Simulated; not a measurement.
An input:

```yaml
crystal:
  lattice:
    - [14.0, 0.0, 0.0]
    - [0.0, 14.4, 0.0]
    - [0.0, 0.0, 14.8]
  atoms:
    - { symbol: Sc, position: [0.5, 0.5, 0.5], spin: 1.0 }
  symmetry: { detect: false, time_reversal: true }
hamiltonian:
  xc: revpbe
  pseudopotentials:
    kind: paw
    paw:
      Sc: "pseudopotentials/Sc.paw"
basis:
  ecutwfc: 420
  fft_grid_basis: typed
kpoints:
  mp_grid: { grid: [1, 1, 1], shift: [0, 0, 0] }
magnetization:
  spin_polarized: true
scf:
  occupations: { method: fermi_dirac, width: 0.01 }
```

Output

```
Engine: dft, aarch64-unknown-linux-gnu
Pseudopotentials: kind: paw
Pseudopotential: Sc, paw, valence charge 11, recommended cutoff 420 eV (normal) 
Functional definition: revPBE
  parameter kappa = 1.245
  parameter beta = 0.06672455060314922
  exchange = pbe_x(kappa = kappa, mu = beta*pi^2/3)
  correlation = pbe_c(beta = beta)
Crystal: 1 atoms, lattice volume = 2983.680 Å³
Basis set: ecut = 420 eV, 58327 PW (Γ)
Bands: 10, of which v1, the nominal top of the filled ones, is band 6 counted from 1 (5 counted from 0)
Symmetry: 1 space group operations
k-points: 1
Non-local potential: Sc, projectors of the file, l = 0: 3, l = 1: 2, l = 2: 3, l = 3: 1
PAW form: soft (Blöchl's): semilocal exchange-correlation on the pseudo side does not see the compensation charge
PAW frozen core: Sc, regenerated for the run's functional, and the local potential with it (the file was generated under x = pbe(κ = 0.804, μ = 0.2195149727645171), c = pbe(β = 0.06672455060314922))
PAW one-centre angular grid: Sc, 590 points (default); XC on 64 Gauss nodes
Initial density: superposition of atomic densities (neutral atoms: chi_scale 0, normalization atom)
Starting moments: Σ|m| = 1 μB on 1 of 1 site
Initial wavefunctions: pseudopotential atomic-orbital guess
Functional: x = revpbe(κ = 1.245, μ = 0.2195149727645171), c = pbe(β = 0.06672455060314922)
iter 1 solved again at ethr=5.43e-4 eV; its pass at ethr=3.10e-3 eV (dr2=5.97e-2 eV) is discarded
SCF iter   1: F=—  HF=-2134.878246 eV  |F-HF|=—  |Δ(HF+E_count)|=         —  Δρ=2.80e-3 (↑2.80e-3 ↓9.09e-5)  dr2=5.99e-2  dr2_m=5.35e-2  M=1.000 μB ∫|m|=1.012 μB  β_m=0.30  ethr=5.43e-4  ⟨swp⟩=1.0  Hψ=150  notcnv=0
Mixer restart at iter 1: flushing history
SCF iter   2: F=—  HF=-2134.877485 eV  |F-HF|=—  |Δ(HF+E_count)|=   7.60e-4  Δρ=2.02e-3 (↑2.02e-3 ↓7.11e-5)  dr2=3.15e-2  dr2_m=2.83e-2  M=1.000 μB ∫|m|=1.014 μB  β_m=0.65  ethr=5.43e-4  ⟨swp⟩=2.0  Hψ=25  notcnv=0
SCF iter   3: F=—  HF=-2134.971445 eV  |F-HF|=—  |Δ(HF+E_count)|=   9.40e-2  Δρ=5.25e-5 (↑5.25e-5 ↓3.37e-5)  dr2=8.26e-5  dr2_m=2.87e-5  M=1.000 μB ∫|m|=1.023 μB  β_m=0.72  ethr=2.87e-4  ⟨swp⟩=2.5  Hψ=39  notcnv=0
SCF iter   4: F=—  HF=-2134.971718 eV  |F-HF|=—  |Δ(HF+E_count)|=   2.73e-4  Δρ=1.38e-5 (↑1.38e-5 ↓1.11e-5)  dr2=6.27e-6  dr2_m=2.20e-6  M=1.000 μB ∫|m|=1.023 μB  β_m=0.83  ethr=7.51e-7  ⟨swp⟩=2.0  Hψ=47  notcnv=0
SCF iter   5: F=—  HF=-2134.971746 eV  |F-HF|=—  |Δ(HF+E_count)|=   2.80e-5  Δρ=3.79e-6 (↑3.79e-6 ↓1.50e-6)  dr2=8.83e-7  dr2_m=6.41e-8  M=1.000 μB ∫|m|=1.023 μB  β_m=0.74  ethr=5.70e-8  ⟨swp⟩=3.0  Hψ=32  notcnv=0
SCF iter   6: F=—  HF=-2134.971746 eV  |F-HF|=—  |Δ(HF+E_count)|=   8.72e-8  Δρ=1.43e-6 (↑1.43e-6 ↓6.12e-7)  dr2=1.35e-7  dr2_m=1.39e-8  M=1.000 μB ∫|m|=1.023 μB  β_m=0.61  ethr=8.03e-9  ⟨swp⟩=3.0  Hψ=32  notcnv=0
...
SCF iter   2: F=—  HF=-2135.093052 eV  |F-HF|=—  |Δ(HF+E_count)|=   6.53e-3  Δρ=3.16e-4 (↑2.50e-4 ↓3.16e-4)  dr2=1.65e-3  dr2_m=1.80e-3  M=1.000 μB ∫|m|=1.487 μB  β_m=0.65  ethr=1.31e-5  ⟨swp⟩=2.0  Hψ=32  notcnv=0
SCF iter   3: F=—  HF=-2135.107409 eV  |F-HF|=—  |Δ(HF+E_count)|=   1.44e-2  Δρ=2.41e-4 (↑1.92e-4 ↓2.41e-4)  dr2=1.39e-3  dr2_m=9.92e-4  M=1.000 μB ∫|m|=1.563 μB  β_m=0.37  ethr=1.31e-5  ⟨swp⟩=3.5  Hψ=52  notcnv=0
SCF iter   4: F=—  HF=-2135.117104 eV  |F-HF|=—  |Δ(HF+E_count)|=   9.69e-3  Δρ=1.34e-4 (↑1.24e-4 ↓1.34e-4)  dr2=2.70e-4  dr2_m=3.58e-4  M=1.000 μB ∫|m|=1.624 μB  β_m=0.69  ethr=1.27e-5  ⟨swp⟩=3.0  Hψ=52  notcnv=0
SCF iter   5: F=—  HF=-2135.121539 eV  |F-HF|=—  |Δ(HF+E_count)|=   4.44e-3  Δρ=3.86e-5 (↑3.86e-5 ↓2.48e-5)  dr2=2.63e-5  dr2_m=2.35e-5  M=1.000 μB ∫|m|=1.708 μB  β_m=0.85  ethr=2.45e-6  ⟨swp⟩=3.5  Hψ=51  notcnv=0
SCF iter   6: F=—  HF=-2135.121718 eV  |F-HF|=—  |Δ(HF+E_count)|=   1.79e-4  Δρ=8.54e-6 (↑8.54e-6 ↓4.10e-6)  dr2=4.50e-6  dr2_m=5.70e-7  M=1.000 μB ∫|m|=1.698 μB  β_m=0.86  ethr=2.39e-7  ⟨swp⟩=3.0  Hψ=43  notcnv=0
SCF iter   7: F=—  HF=-2135.121702 eV  |F-HF|=—  |Δ(HF+E_count)|=   1.52e-5  Δρ=8.65e-6 (↑8.18e-6 ↓8.65e-6)  dr2=1.81e-6  dr2_m=1.62e-6  M=1.000 μB ∫|m|=1.694 μB  β_m=0.76  ethr=4.09e-8  ⟨swp⟩=3.0  Hψ=41  notcnv=0
SCF iter   8: F=—  HF=-2135.121718 eV  |F-HF|=—  |Δ(HF+E_count)|=   1.52e-5  Δρ=2.63e-6 (↑2.59e-6 ↓2.63e-6)  dr2=1.42e-7  dr2_m=1.57e-7  M=1.000 μB ∫|m|=1.696 μB  β_m=0.88  ethr=1.65e-8  ⟨swp⟩=3.0  Hψ=34  notcnv=0
SCF iter   9: F=—  HF=-2135.121719 eV  |F-HF|=—  |Δ(HF+E_count)|=   1.51e-6  Δρ=7.56e-7 (↑7.56e-7 ↓5.45e-7)  dr2=1.64e-8  dr2_m=8.17e-9  M=1.000 μB ∫|m|=1.697 μB  β_m=0.94  ethr=1.29e-9  ⟨swp⟩=3.0  Hψ=34  notcnv=0
SCF iter  10: F=—  HF=-2135.121719 eV  |F-HF|=—  |Δ(HF+E_count)|=   4.37e-8  Δρ=3.67e-7 (↑3.67e-7 ↓3.13e-7)  dr2=2.69e-9  dr2_m=2.50e-9  M=1.000 μB ∫|m|=1.697 μB  β_m=0.97  ethr=1.49e-10  ⟨swp⟩=1.0  Hψ=58  notcnv=0
SCF iter  11: F=-2135.121719 eV  HF=-2135.121719 eV  |F-HF|=1.47e-10  |Δ(HF+E_count)|=   1.90e-8  Δρ=1.17e-7 (↑1.17e-7 ↓4.75e-8)  dr2=5.15e-10  dr2_m=9.76e-11  M=1.000 μB ∫|m|=1.698 μB  ethr=2.44e-11  ⟨swp⟩=3.0  Hψ=45  notcnv=0
SCF 2 converged in 11 iterations: F = -2135.121719 eV  dr2 = 5.15e-10
iteration 11: the least curvature of the free energy that was read at this close is 0.001 (0.086 in the run's own bands): near zero (its residual is 0.003), and the free energy falls along no way that was tried (none was if the reading's last walks met no value under 0.05)
The result is that of the SCF that stage 1 started: 0.15 eV lower in free energy than the state whose close was followed first; 13 iterations were spent on what was left
the search or the solves at the SCF's close seem to have found levels that the self-consistency loop had missed (the run counts 1). By its estimate they hold under 1e-12 electrons; where the run keeps them, the occupations were computed again with them
SCF converged after 11 iterations
Magnetization: 1.0000 μB (6.0000 up, 5.0000 down)
Absolute magnetization: 1.7119 μB (∫|ρ↑−ρ↓|, with the PAW one-centre terms)
Spin contamination: 0.3608 ħ² per cell (⟨S²⟩ above its minimum at these occupations)
Per-site moments (μB) at R_I (Å): [(1.0000231445347805, 5.775)]
Free energy (F): -2135.121719 eV
Harris-Foulkes:  -2135.121719 eV  (|F-HF|=1.47e-10)
Internal energy: -2135.121719 eV  (E = F + TS)
E sigma→0 (E₀):  -2135.121719 eV
Fermi energy:    -2.981359 eV
--- Per-component energies (eV) ---
  E_band       = -315.606318
  E_kinetic    = 255.230917
  E_local      = -2074.295778  (includes V_loc(G=0)·N_el)
  E_nonlocal   = 86.750189
  E_hartree    = 828.484119
  E_xc         = -100.264772
  E_vxc        = -123.046254  (∫ρ·V_xc dr)
  E_paw        = -959.426793  (= ΣΔE_a)
  E_vpaw       = -117.213985  (= ΣTr[D̂ρ^β])
  E_aug_tail   = 0.000010  (compensation charges beyond the density's cutoff)
  E_ewald      = -171.561761
  E_core_change = -0.037851  (= ΣΔE_core)
  E_smearing   = -0.000000  (= −TS)
  E_closure    = -0.000000  (closes the sum)
  Σ components = -2135.121719   (vs F -2135.121719, Δ=0.00e0)
--- Band table (eV) ---
  k-point 0 ↑: bands = ["-54.4615", "-33.1791", "-32.9620", "-32.9619", "-3.9622", "-3.3044", "-2.6514", "-2.6514", "-2.6066", "-2.3275"]
  k-point 0 ↓: bands = ["-53.8327", "-33.0240", "-32.0816", "-32.0815", "-3.7556", "-2.4576", "-2.4057", "-2.4057", "-1.9680", "-1.4947"]
```

Launched by

```sh
dft run input.yaml --threads 4 --pin off --max-ram 8192MiB --backend cpu --events-out ev --progress --plain --runs-dir out
```

On 4 threads of Arm Neoverse V2 (shared host) this took about 24 s of wall time and 90 s of CPU time, with 1.6 GiB at the peak.
